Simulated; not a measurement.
MgTe in the rocksalt structure, relaxed with r2SCAN, was run in a PAW code under altered settings. All numbers are computed, without spin polarisation but where a row says otherwise.

```
Mg Te
1.0
     0.00000    2.97540    2.97540
     2.97540    0.00000    2.97540
     2.97540    2.97540    0.00000
Mg Te
1 1
Direct
  0.00000 0.00000 0.00000
  0.50000 0.50000 0.50000
```

The base run's other keys:
```yaml
kpoints:
  mp_grid: { grid: [4, 4, 4] }
hamiltonian:
  xc: hse06
scf:
  occupations: { method: fixed }
  n_extra_bands: 4
```

It takes 11 iterations with 965 plane waves at 420 eV and 8 k points, and leaves a mean stress of -0.10 GPa. The gap over this mesh is 1.072 eV. It ran on 4 threads of Arm Neoverse N1, with other jobs on the host.

Outcomes, with energy and stress as changes against the base:
```csv
setting,outcome,ΔF (meV/atom),Δ mean stress (GPa),gap on the mesh (eV),iterations,wall time
"PBE hybrid, exx coeff 0.5, unscreened",converged,–,-0.9,3.159,15,8.8 s
"PBE hybrid, exx coeff 0.05, omega 0.1 1/Å",converged,–,+0.9,0.601,10,7.3 s
"PBE hybrid, exx coeff 0.15, unscreened",converged,–,+0.4,1.203,10,7.5 s
"PBE hybrid, exx coeff 0.35, omega 0.2078 1/Å",converged,–,-0.4,1.352,14,9.1 s
accuracy: high,converged,0.0,0.0,1.072,11,8 s
```
A dash marks a value that wasn't obtained or can't be compared. Stress is positive in compression. The base took 7.9 s.

- PBE hybrid, exx coeff 0.5, unscreened. That is 50 % exact exchange, at all ranges, against HSE06's 25 % screened at 0.208 1/Å. The mean stress moves by -0.9 GPa and the gap on the mesh by +2.087 eV (to 3.159). Totals of different functionals aren't comparable.
- PBE hybrid, exx coeff 0.05, omega 0.1 1/Å. That is 5 % exact exchange, screened with ω = 0.1 1/Å, against HSE06's 25 % screened at 0.208 1/Å. The mean stress moves by +0.9 GPa and the gap on the mesh by -0.472 eV (to 0.601). Totals of different functionals aren't comparable. The program warns that on this mesh the truncation of the exchange isn't bounded, so part of the change can be an error of the mesh.
- PBE hybrid, exx coeff 0.15, unscreened. That is 15 % exact exchange, at all ranges, against HSE06's 25 % screened at 0.208 1/Å. The mean stress moves by +0.4 GPa and the gap on the mesh by +0.131 eV (to 1.203). Totals of different functionals aren't comparable.
- PBE hybrid, exx coeff 0.35, omega 0.2078 1/Å. That is 35 % exact exchange, screened with ω = 0.2078 1/Å, against HSE06's 25 % screened at 0.208 1/Å. The mean stress moves by -0.4 GPa and the gap on the mesh by +0.280 eV (to 1.352). Totals of different functionals aren't comparable.

Within 1 meV an atom, 0.1 GPa and 0.005 eV of the base stay: accuracy: high.

No spin-orbit coupling is included; it can move band edges with weight on the heavy atoms by tenths of an eV.

The program warns that its thresholds are loose for a hybrid's stress.

The meshes of the hybrids are coarse, so their gaps aren't converged to the digits shown.
